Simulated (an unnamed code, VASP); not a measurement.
## Al: VASP beside the unnamed code

Contents of INCAR:

```
SYSTEM = Al
  ALGO = Normal
  EDIFF = 1E-6
  EDIFFG = -0.04
  ENCUT = 600
  GGA = PS
  IBRION = 2
  ISIF = 3
  ISMEAR = 0
  LASPH = .True.
  LCHARG = .False.
  LREAL = .False.
  LWAVE = .False.
  NELM = 100
  NSW = 90
  PREC = Accurate
  SIGMA = 0.1
```

The input KPOINTS:

```
k-points
0
Gamma
  3 3 3
  0 0 0
```

Contents of POSCAR:

```
Al
1.0
    3.2899836489      1.8994729454      5.6107452276
   -3.2899836489      1.8994729454      5.6107452276
    0.0000000000     -3.7989458906      5.6107452276
Al
12
Direct
    0.0101900000      0.6536100000      0.0101900000
    0.0101900000      0.0101900000      0.6536100000
    0.6536100000      0.0101900000      0.0101900000
    0.9898100000      0.3463900000      0.9898100000
    0.3463900000      0.9898100000      0.9898100000
    0.9898100000      0.9898100000      0.3463900000
    0.2211800000      0.6306000000      0.2211800000
    0.2211800000      0.2211800000      0.6306000000
    0.6306000000      0.2211800000      0.2211800000
    0.7788200000      0.3694000000      0.7788200000
    0.3694000000      0.7788200000      0.7788200000
    0.7788200000      0.7788200000      0.3694000000
```

Input for the unnamed code:

```yaml
crystal:
  lattice:
    - [3.2899836489, 1.8994729454, 5.6107452276]
    - [-3.2899836489, 1.8994729454, 5.6107452276]
    - [0.0, -3.7989458906, 5.6107452276]
  atoms:
    - { symbol: Al, position: [0.01019, 0.65361, 0.01019] }
    - { symbol: Al, position: [0.01019, 0.01019, 0.65361] }
    - { symbol: Al, position: [0.65361, 0.01019, 0.01019] }
    - { symbol: Al, position: [0.98981, 0.34639, 0.98981] }
    - { symbol: Al, position: [0.34639, 0.98981, 0.98981] }
    - { symbol: Al, position: [0.98981, 0.98981, 0.34639] }
    - { symbol: Al, position: [0.22118, 0.6306, 0.22118] }
    - { symbol: Al, position: [0.22118, 0.22118, 0.6306] }
    - { symbol: Al, position: [0.6306, 0.22118, 0.22118] }
    - { symbol: Al, position: [0.77882, 0.3694, 0.77882] }
    - { symbol: Al, position: [0.3694, 0.77882, 0.77882] }
    - { symbol: Al, position: [0.77882, 0.77882, 0.3694] }
basis:
  ecutwfc: 420
kpoints:
  mp_grid: { grid: [3, 3, 3] }
hamiltonian:
  xc: pbesol
scf:
  occupations: { method: gaussian, width: 0.1 }
  lower_state_search: "off"
output:
  forces: true
  stress: true
  eigenvalues: true
relax:
  adjacent_minimum: "off"
  f_tol: 0.04
  max_steps: 70
  cell: { stress_tol: 0.4 }
```

Alike in both runs: task relaxation of cell and atoms; functional PBEsol; k mesh 3 × 3 × 3; occupations gaussian, width 0.1 eV; no spin polarisation.

```csv
,VASP,unnamed code
version,VASP 6.6.1,unnamed code
potentials or method,"VASP PAW PBE potentials, release 64 (Al)","scalar-relativistic, plane waves, PAW"
plane-wave cutoff (eV),600,420
valence electrons in the cell,36,36
```

The unnamed code gave:

| Property | Result |
| --- | --- |
| gap on the k mesh at the Fermi level, each at its own relaxed structure (eV) | none |
| relaxed volume (Å³/atom) | 23.12 |
| relaxed cell length with the largest relative difference (Å) | 7.648 |
| energy change over the relaxation (meV/atom) | -556 |

**Question.** Estimate VASP's values.

**Answer.** gap on the k mesh at the Fermi level, each at its own relaxed structure (eV): none; relaxed volume (Å³/atom): 23.18; relaxed cell length with the largest relative difference (Å): 7.642; energy change over the relaxation (meV/atom): -562.

A gap of «none» marks a metal or a gap that the smearing closes.

Caveats: the k mesh is coarse (spacing up to 0.39 Å⁻¹), so the values aren't converged; the volume moved by over 15 % (VASP); the PAW data sets were made with another functional, which shifts forces and pressure a little (VASP).
